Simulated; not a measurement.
**BN: changes ranked by their effect on the pressure**

```yaml
crystal:
  lattice:
    - [0.00000, 1.81235, 1.81235]
    - [1.81235, 0.00000, 1.81235]
    - [1.81235, 1.81235, 0.00000]
  atoms:
    - { symbol: B, position: [0.00000, 0.00000, 0.00000] }
    - { symbol: N, position: [0.25000, 0.25000, 0.25000] }
```

Atoms are numbered in the order listed.

The cell was built from the zincblende type and relaxed in the same program, and has space group F-43m; it needn't be a known or the stable phase.

Method: DFT, PBE, all-electron LAPW, scalar-relativistic.

Settings: a Γ-centred 16×16×16 k mesh, Fermi–Dirac smearing of 0.03 eV, basis error target 0.25 meV/atom, no spin polarisation.

In this reference run the pressure is 0.0 GPa (positive in compression). Each change below is made alone, on the same k mesh, with fractional coordinates held unless an atom is moved; x, y and z are the Cartesian axes.

(1) Order the changes by the shift of the pressure, most negative first.
A. x and y strained by -1.5 %, z held
B. volume scaled by 1.02
C. atom 1 (B) moved by (0.1155, 0.1155, 0.1155) Å
D. functional r2scan
E. equal xy, yz and zx engineering shear strains of -1 %
F. volume scaled by 0.98

Answers

(1) B (-7.1 GPa), D (-4.7 GPa), E (+0.1 GPa), F (+7.8 GPa), A (+11.9 GPa), C (+15.7 GPa).

Cost: 7 timed runs behind this (inputs of 2 atoms) took 18 to 59 s of wall time each (median 22 s), on one thread (processor not recorded). Launch command of the longest: `dft run input.yaml --threads 1 --pin off --max-ram 2048MiB --backend cpu --events-out ev --progress --plain --runs-dir out`. The program was a development build.
